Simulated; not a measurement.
A first try at a ranking of structure types by relaxed energy of Be on several prototypes, using the program through its Python package.

Notebook, run cell by cell (the value of a cell's last expression is shown):

In [1]:
```python
import warnings

import dft as az
import numpy as np
import spglib
```

In [2]:
```python
def diamond(a_site, a):
    return az.Crystal.diamond(a_site, a=a)
```

In [3]:
```python
def fcc(first, a):
    return (
        az.Lattice.fcc(a)
        .space_group(225)
        .atom(first, (0, 0, 0))
        .primitive()
    )


def hcp(A, a):
    return (
        az.Lattice.from_parameters(a, a, 1.633 * a, alpha=90, beta=90, gamma=120)
        .space_group(194)
        .atom(A, (1 / 3, 2 / 3, 0.25))
    )
```

In [4]:
```python
def bcc(first, a):
    return az.Crystal.bcc(first, a=a)


def solve(name, crystal):
    calc = (
        crystal.calculation()
        .basis(40)
        .functional("lda")
        .kpoints(spacing=0.14)
        .occupations("cold", width=0.05)
        .scf(max_iterations=100)
        .stress()
        .band_table()
    )
    calc = calc.relax(force_tolerance=0.03, max_steps=30, cell=True)
    return calc.run()

def relaxed_twice(name, crystal):
    # the second pass draws mesh and plane waves anew for the relaxed cell
    first = solve(name, crystal)
    again = az.Crystal(lattice=az.Lattice.of(first.lattice.cell_ang))
    for site in first.report["lattice"]["sites"]:
        again = again.atom(site["symbol"], site["position_frac"])
    return solve(name, again)


def space_group(outcome):
    sites = outcome.report["lattice"]["sites"]
    kinds = sorted({site["symbol"] for site in sites})
    cell = (outcome.lattice.cell_ang, [site["position_frac"] for site in sites], [kinds.index(site["symbol"]) for site in sites])
    return spglib.get_spacegroup(cell, symprec=0.01)
```

In [5]:
```python
def pressure_gpa(outcome):
    return float(np.trace(outcome.report["stress_gpa"]) / 3)
```

In [6]:
```python
# starting lattice constants are rough guesses; the relaxation finds the rest
warnings.simplefilter("ignore")
```

In [7]:
```python
phases = {}
phases["diamond"] = diamond("Be", 4.38)
phases["fcc"] = fcc("Be", 3.19)
phases["hcp"] = hcp("Be", 2.25)
phases["bcc"] = bcc("Be", 2.53)
```

In [8]:
```python
done = {name: relaxed_twice(name, crystal) for name, crystal in phases.items()}
```
```text
Traceback (most recent call last):
  File "<cell 8>", line 1, in <module>
    done = {name: relaxed_twice(name, crystal) for name, crystal in phases.items()}
                  ~~~~~~~~~~~~~^^^^^^^^^^^^^^^
  File "<cell 4>", line 21, in relaxed_twice
    first = solve(name, crystal)
  File "<cell 4>", line 17, in solve
    return calc.run()
           ~~~~~~~~^^
  ...
dft.CellRelaxationUnmetError: variable-cell relaxation did not converge after 30 `relax_step` rows, as none of its last 3 fresh-basis SCF(s) at a relaxed cell met both thresholds with a finite energy. The last misses `relax.cell.stress_tol`: largest allowed force component 1.55e-16 eV/Å (`relax.f_tol` 3.00e-2 eV/Å), stress off the target on the free part of the cell 7.68e0 GPa (`relax.cell.stress_tol` 5.00e-2 GPa), F+E_penalty+E_count -167.98538911 eV. The closest is row 29, whose structure comes with this error. Larger ratio of force or stress to its threshold at each such SCF whose figures are numbers: 159.092, 655.755, 153.605. The dense FFT grid had 8×8×8 points at the cell where the steps before the first such SCF started and, at each such SCF in turn, 10×10×10, 8×8×8, 10×10×10, so 3 of them had another grid than the one listed just before. After the last such SCF `relax.max_steps` ran out. If the threshold ratios fall while the rows' cell is stable, continue in a new run from this error's structure with a larger `relax.max_steps`. Ratios that fall only as the cell collapses won't converge, and for ratios that don't fall see `relax.cell`. Where this run's directory can be [...]
The last result that the run could keep is in <dir> where next_state_free_energy_ev on a file's second line is a number, the run has left its state, where lower_state_in_no_save there is true it has gone on to a lower one that no save has, where lower_state_not_kept there is true it has shown a lower one that it does not keep, where withdrawn there is true it has taken that telling back, where relaxation_convergence_pending there is true the relaxation had not been seen to end on it, where checkpoint_pending there is true a resume need not go on from it, and where ended_on there is non_converged, with further_exchange_loops ahead (goes_on_to, as later_telling there has it, where it stands), the run gives no result, that one neither; one whose goes_on_to is unconverged_end is of a structure not shown to be relaxed.
```

Find the fault and give the corrected session.

The fault: the plane-wave cutoff is far below what the potentials need. Mended:

```diff
--- before
+++ after
@@
         crystal.calculation()
-        .basis(40)
+        .basis(420)
         .functional("lda")
+        .scf(max_iterations=100)
         .kpoints(spacing=0.14)
         .occupations("cold", width=0.05)
-        .scf(max_iterations=100)
         .stress()
```

The cells in order, each with its output:

(earlier cells as before)

**Cell 4**
```python
def bcc(first, a):
    return az.Crystal.bcc(first, a=a)


def solve(name, crystal):
    calc = (
        crystal.calculation()
        .basis(420)
        .functional("lda")
        .scf(max_iterations=100)
        .kpoints(spacing=0.14)
        .occupations("cold", width=0.05)
        .stress()
        .band_table()
    )
    calc = calc.relax(force_tolerance=0.03, max_steps=30, cell=True)
    return calc.run()

def relaxed_twice(name, crystal):
    # the second pass draws mesh and plane waves anew for the relaxed cell
    first = solve(name, crystal)
    again = az.Crystal(lattice=az.Lattice.of(first.lattice.cell_ang))
    for site in first.report["lattice"]["sites"]:
        again = again.atom(site["symbol"], site["position_frac"])
    return solve(name, again)


def space_group(outcome):
    sites = outcome.report["lattice"]["sites"]
    kinds = sorted({site["symbol"] for site in sites})
    cell = (outcome.lattice.cell_ang, [site["position_frac"] for site in sites], [kinds.index(site["symbol"]) for site in sites])
    return spglib.get_spacegroup(cell, symprec=0.01)
```

**Cell 5**
```python
def pressure_gpa(outcome):
    return float(np.trace(outcome.report["stress_gpa"]) / 3)
```

**Cell 6**
```python
# starting lattice constants are rough guesses; the relaxation finds the rest
warnings.simplefilter("ignore")
```

**Cell 7**
```python
phases = {}
phases["diamond"] = diamond("Be", 4.38)
phases["fcc"] = fcc("Be", 3.19)
phases["hcp"] = hcp("Be", 2.25)
phases["bcc"] = bcc("Be", 2.53)
```

**Cell 8**
```python
done = {name: relaxed_twice(name, crystal) for name, crystal in phases.items()}
```

**Cell 9**
```python
energy = {name: o.report["energy_sigma0_ev"] / len(o.lattice.sites) for name, o in done.items()}
lowest = min(energy.values())
rows = [(name, len(o.lattice.sites), 1000 * (energy[name] - lowest), space_group(o), pressure_gpa(o)) for name, o in done.items()]
rows.sort(key=lambda row: row[2])
print("     phase       atoms  dE (meV/atom)  space group     P (GPa)")
for row in rows:
    print(f"{str(row[0]):>10}  {row[1]:10d}  {row[2]:13.1f}  {str(row[3]):>11}  {row[4]:10.2f}")
print("order:", " < ".join(row[0] for row in rows))
```
Output:
```text
     phase       atoms  dE (meV/atom)  space group     P (GPa)
       hcp           2            0.0  P6_3/mmc (194)       -0.01
       fcc           1           74.9  Fm-3m (225)       -0.03
       bcc           1           93.8  Im-3m (229)       -0.04
   diamond           2         1744.7  Fd-3m (227)        0.03
order: hcp < fcc < bcc < diamond
```

Pressure is positive in compression. The cells are built on prototypes, so most aren't the phase found in nature. Rows bear the name of their start, and a relaxation keeps or raises the symmetry. Differences under 10 to 15 meV an atom lie within the error of mesh and functional. Hardware and time: 70 s on 1 thread of Arm Neoverse V2, on a shared host, peak memory 0.43 GiB.
